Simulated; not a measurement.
# RbCl in the CsCl-type structure

Level of theory: DFT, PBEsol, scalar-relativistic, no spin polarisation; plane waves to 420 eV with PAW datasets, Γ-centred 8×8×8 mesh, 0.05 eV Gaussian smearing. The datasets are the program's generated set soft_2.

```
Rb Cl
1.0
     3.88536    0.00000    0.00000
     0.00000    3.88536    0.00000
     0.00000    0.00000    3.88536
Rb Cl
1 1
Direct
  0.00000 0.00000 0.00000
  0.50000 0.50000 0.50000
```

The compound is reported in the structure type of the start.

The cell has space group Pm-3m (read at 0.01 Å). In it the stress is 0.03, 0.03, 0.03, 0.00, 0.00, 0.00 GPa and the largest force component 0.000 eV/Å. Each change below starts from this cell, without further relaxation. Stress is in GPa, positive in compression, in the order xx, yy, zz, yz, xz, xy; energies are counted from the cell above.

Q: What happens when atom 1 (Rb) is moved by 0.12 Å along y?

A: The energy changes by 6.7 meV per cell, and the force on it along the shift is -0.112 eV/Å (−F/u = 0.94 eV/Å²). Stress: 0.14, 0.10, 0.14, 0.00, 0.00, 0.00.
```tsv
atom	Fx (eV/Å)	Fy	Fz
Rb1	0.000	-0.112	0.000
Cl2	0.000	0.112	0.000
```
In a harmonic crystal the energy would rise by −½F·u = ½ × 0.94 × 0.12² eV = 6.7 meV, which matches.

Q: What stress follows from an engineering strain of 3 % in xx, atoms carried along?

A: -1.23, -0.18, -0.18, 0.00, 0.00, 0.00 GPa; the energy changes by 6.7 meV per cell. The gap on the mesh goes from 4.95 eV to 4.76 eV.
The change of the stress over the strain gives a clamped-atom stiffness of about 42 GPa for this component, a secant value that lies under the elastic constant in tension and over it in compression, by several per cent for each per cent of strain.
In a harmonic crystal the energy would rise by V(½Cε² − σ₀ε), with σ₀ the stress of the unstrained cell, = 6.6 meV, which matches.

Semilocal functionals underestimate band gaps, commonly by a third or more.

The restoring force on displaced Rb shows that the CsCl-type cell is stable against the rigid polar shift of the two sublattices. Cubic site symmetry makes this harmonic response the same in every direction. Short-range closed-shell repulsion outweighs the electrostatic drive towards off-centring, as expected for an ionic halide without a lone pair or empty low-lying d states.

Under axial strain the stress along xx changes far more than the transverse stresses. Nearest-neighbour central forces along the cube diagonals would make these changes equal, so the difference probably reflects long-range Coulomb forces and Cl–Cl repulsion along the cube edges. Both ions stay on inversion centres, so relaxing them would not soften this response.

The gap narrows from 4.95 to 4.76 eV in tension, probably through a weaker Madelung potential and strain splitting of the Cl 3p valence states. RbCl adopts the rock-salt structure at ambient pressure and the CsCl type under compression; a restoring force in this nearly stress-free cell says nothing about which phase is lower in energy.

Run times: 3 timed runs behind this (PBEsol single point; inputs of 2 atoms) took 1.1 to 2.4 s of wall time each, on 4 threads (processor not recorded). The program was a development build.
